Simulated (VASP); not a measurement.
# MgTe in VASP: one cell, several levels of theory

An exercise on one series of results from a longer session: the logs are not shown, and one member is left open.

Code: VASP 6.6.1. PAW datasets, plane waves. Spin-unpolarised throughout. Whether this structure exists isn't addressed.

## The system as given

The cell comes from an earlier relaxation with r2SCAN in another program.

The symmetry is Fm-3m (No. 225, cubic); conventional cell a = 5.951 Å, 26.34 Å³ an atom. Around Mg lie 6 Te at 2.98 Å; around Te lie 6 Mg at 2.98 Å.

Structure file:

```cif
data_structure
_symmetry_space_group_name_H-M 'Fm-3m'
_symmetry_Int_Tables_number 225
_cell_length_a 5.9508
_cell_length_b 5.9508
_cell_length_c 5.9508
_cell_angle_alpha 90.000
_cell_angle_beta 90.000
_cell_angle_gamma 90.000
_cell_volume 210.73
loop_
_atom_site_label
_atom_site_type_symbol
_atom_site_symmetry_multiplicity
_atom_site_Wyckoff_symbol
_atom_site_fract_x
_atom_site_fract_y
_atom_site_fract_z
_atom_site_occupancy
Mg1 Mg 4 a 0.00000 0.00000 0.00000 1
Te1 Te 4 b 0.50000 0.00000 0.00000 1
```

The first run:

INCAR reads:

```
ENCUT = 520.000000
SIGMA = 0.020000
EDIFF = 1.00e-07
GGA = PE
PREC = Accurate
IBRION = -1
ISIF = 2
ISMEAR = -1
NBANDS = 11
NELM = 120
NSW = 0
LASPH = .TRUE.
LCHARG = .FALSE.
LWAVE = .FALSE.
LREAL = .FALSE.
```

KPOINTS reads:

```
KPOINTS created by Atomic Simulation Environment
0
Gamma
8 8 8
0 0 0
```

KPOINTS_OPT reads:

```
special points
7
Reciprocal
0.0000000000 0.0000000000 0.0000000000 1
0.5000000000 0.0000000000 0.5000000000 1
0.5000000000 0.2500000000 0.7500000000 1
0.3750000000 0.3750000000 0.7500000000 1
0.5000000000 0.5000000000 0.5000000000 1
0.6250000000 0.2500000000 0.6250000000 1
0.0750000000 0.0750000000 0.1500000000 1
```

POSCAR reads:

```
Mg Te
 1.0000000000000000
    -0.0000000000000000    2.9754042771491207    2.9754042771491207
     2.9754042771491207   -0.0000000000000000    2.9754042771491207
     2.9754042771491207    2.9754042771491207    0.0000000000000000
 Mg  Te
   1   1
Cartesian
 -0.0000000000000000 -0.0000000000000000  0.0000000000000000
  2.9754042771491203  2.9754042771491203  2.9754042771491203
```

The run uses the recommended PBE PAW datasets (8 valence electrons a neutral cell).

Command:

```bash
$ mpirun -np 1 vasp_std
```

Among the steps run: PBE; r2SCAN; LDA; Single point with PBEsol; PBE+SOC.

One of the session's tables, all rows but one given; the rest of the session is left out.

| level | gap (eV) | pressure (GPa) | unnamed code: gap (eV) | unnamed code: pressure (GPa) |
| --- | --- | --- | --- | --- |
| PBE | 0.43 | 0.52 | 0.45 | 0.58 |
| r2SCAN | 0.96 | -0.17 | 1.00 | -0.04 |
| LDA | ? | ? | ? | ? |
| PBEsol | 0.42 | -1.08 | 0.43 | -1.09 |
| PBE+SOC | 0.15 | 0.60 | 0.17 | 0.63 |

**Question.** Estimate the row for LDA.

The run gave: gap (eV): 0.33; pressure (GPa): -2.67; the unnamed code: gap (eV): 0.35; the unnamed code: pressure (GPa): -2.53. In the column «gap (eV)» it lies between PBE+SOC (0.15) and PBEsol (0.42).

What this shows: The gap spans 0.15 eV (PBE+SOC) to 0.96 eV (r2SCAN). Spin-orbit coupling changes the PBE gap by -0.28 eV. Leaving spin-orbit runs aside: The pressure is highest with PBE (0.5 GPa) and lowest with LDA (-2.7 GPa), which orders the cells that they would relax to. The two programs agree on the gap within 0.05 eV, far less than the spread between functionals. Datasets and cutoffs are each program's own. VASP's cell holds 8 valence electrons and the unnamed code's 26. LDA means the Perdew–Zunger form in VASP and the Perdew–Wang form in the unnamed code.

Timing: 5 timed runs behind this (inputs of 2 atoms) needed 14 to 75 s of wall time each (median 16 s), on one MPI rank of Intel Xeon Platinum 8488C. Of these: LDA single point, 14 s; PBEsol single point, 16 s; PBE single point, 16 s; r2SCAN single point, 43 s. Launch command of the longest: `mpirun -np 1 vasp_ncl`. The times give a sense of scale, and aren't a controlled comparison. The hosts were shared, so the times are rough.
